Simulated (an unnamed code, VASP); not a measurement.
NbP2 in VASP and in the unnamed code

```xyz
3
Lattice="0.0000 3.0164 3.0164 3.0164 0.0000 3.0164 3.0164 3.0164 0.0000" Properties=species:S:1:pos:R:3 pbc="T T T"
Nb    0.0000    0.0000    0.0000
P     1.5082    1.5082    1.5082
P     4.5245    4.5245    4.5245
```

Alike in both runs: functional PBE; k mesh 6 × 6 × 6; occupations gaussian, width 0.1 eV; no spin polarisation.

The unnamed code relaxed the structure, and its values are those at the end. VASP's run is a single point on that final structure, the one shown.

```csv
,VASP,unnamed code
version,VASP 6.6.1,unnamed code
potentials or method,"VASP PAW PBE potentials, release 64 (Nb_sv, P)","scalar-relativistic, plane waves, PAW"
plane-wave cutoff (eV),520,420
valence electrons in the cell,23,23
```

```csv
,VASP,unnamed code,unnamed code less VASP
gap on the k mesh at the Fermi level (eV),none,none,-
pressure (GPa),-0.5,-0.3,+0.24
```

A gap of «none» marks a metal or a gap that the smearing closes.

Run times:

- unnamed code: 6.1 s of wall time on 1 thread of an Intel Xeon Platinum 8259CL (Skylake/Cascade Lake), started by `dft run input.yaml --threads 1 --pin off --max-ram 2560MiB --backend cpu --events-out ev --progress --plain --runs-dir out`.

Each run was timed once on a host shared with other jobs, which can slow it. The unnamed code's time covers its whole relaxation, of 4 steps. The unnamed code was a development build. These times show the scale of the cost.
